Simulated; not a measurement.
## Sc5Te: competing structures

Theory: DFT PBE, scalar-relativistic, plane waves, PAW. Settings: cutoff 420 eV, Γ-centred meshes spaced at most about 0.3 Å⁻¹, and about 0.25 Å⁻¹ or finer for metals (2π included), Gaussian smearing. Spin is collinear in cells that carry moments; the others ran without spin or lost their moments.

The zero of energy is the elements' standard structures at the same level; no fitted shifts are applied.

Temperature and zero-point effects are left out. Larger cells and other orderings weren't all tried, so the list isn't exhaustive. Spin–orbit coupling, which can matter for Te, is left out. The reference form of Te is held partly by dispersion forces, which this level lacks. The magnetic state reached may not be the lowest.

Invented guesses were relaxed alike, and ends that match in structure, energy and magnetic state were merged. ΔE counts from the first row. Coordination counts Sc atoms around Te (those within 1.25 times the shortest such distance or 1.15 times the sum of covalent radii, 1.27 where that leaves under three; a plus sign parts nearer from farther groups). The ends were matched against large subsets of the Crystallography Open Database and the Materials Project, so a missing match doesn't prove that a structure is unreported.

```
#         reached from     type and space group  atoms  Å³/atom  coordination  ΔE (meV/atom)  gap on mesh (eV)           moments  in databases
1  Hf5Pb type (P4/mmm)         P4/mmm (No. 123)      6     24.0         Te 10              0              0.00              none      no match
2   Mg5Pb type (P-62m)          P-62m (No. 189)      6     23.4         Te 12             32              0.00              none      no match
3   Ca5Mg type (P-6m2)          P-6m2 (No. 187)      6     25.5          Te 6             99              0.00              none      no match
4   YZn5 type (P6/mmm)  CaCu5, P6/mmm (No. 191)      6     27.5       Te 6+12            680              0.00  parallel, 0.4 μB      no match
```

The lowest: Space group P4/mmm (No. 123), tetragonal, a = 3.787 Å, c = 10.042 Å. Around Sc on a site of symmetry 4mm lie 9 Sc at 3.16–3.35 Å, 1 Te at 3.34 Å and 4 Sc at 3.79 Å; Sc on a second site of symmetry 4mm has 4 Te at 3.11 Å, 5 Sc at 3.17–3.20 Å, 1 Sc at 3.44 Å and 4 Sc at 3.79 Å; Sc on a site of symmetry 4/mmm has 8 Sc at 3.16 Å, 2 Sc at 3.44 Å and 4 Sc at 3.79 Å; Te is surrounded by 8 Sc at 3.11 Å, 2 Sc at 3.34 Å and 4 Te at 3.79 Å. Its energy over the elements is −0.34 eV/atom. Whether it is stable depends on the other phases of the system, which aren't compared here. An observed structure of this formula, if there is one, may be missing.

Space group P4/mmm (No. 123). a = 3.787 Å, b = 3.787 Å, c = 10.042 Å, α = 90.00°, β = 90.00°, γ = 90.00°
```csv
atom,site,symmetry,x,y,z
Sc,2h,4mm,0.5000,0.5000,0.3330
Sc,2g,4mm,0.0000,0.0000,0.1576
Sc,1b,4/mmm,0.0000,0.0000,0.5000
Te,1c,4/mmm,0.5000,0.5000,0.0000
```

The second: Space group P-62m (No. 189), hexagonal, a = 5.668 Å, c = 5.048 Å. Sc on a site of symmetry m2m has 2 Te at 3.10 Å and 10 Sc at 3.11–3.35 Å; Sc on a site of symmetry -6 is surrounded by 9 Sc at 3.18–3.27 Å and 3 Te at 3.27 Å; Te has 12 Sc at 3.10–3.27 Å. Counting Sc atoms around Te, the first has Te 10 and the second has Te 12. Cells relaxed within their symmetry can be saddle points.

```xyz
6
Lattice="5.6676 0.0000 0.0000 -2.8338 4.9082 0.0000 0.0000 0.0000 5.0481" Properties=species:S:1:pos:R:3 pbc="T T T"
Sc   -1.9353    3.3520    0.0000
Sc    0.0000    3.2722    2.5240
Sc    3.8705    0.0000    0.0000
Sc    2.8338    1.6361    2.5240
Sc    0.8985    1.5563    0.0000
Te    0.0000    0.0000    2.5240
```

Some candidate types were left out of the draw beforehand, so a known form may be missing.
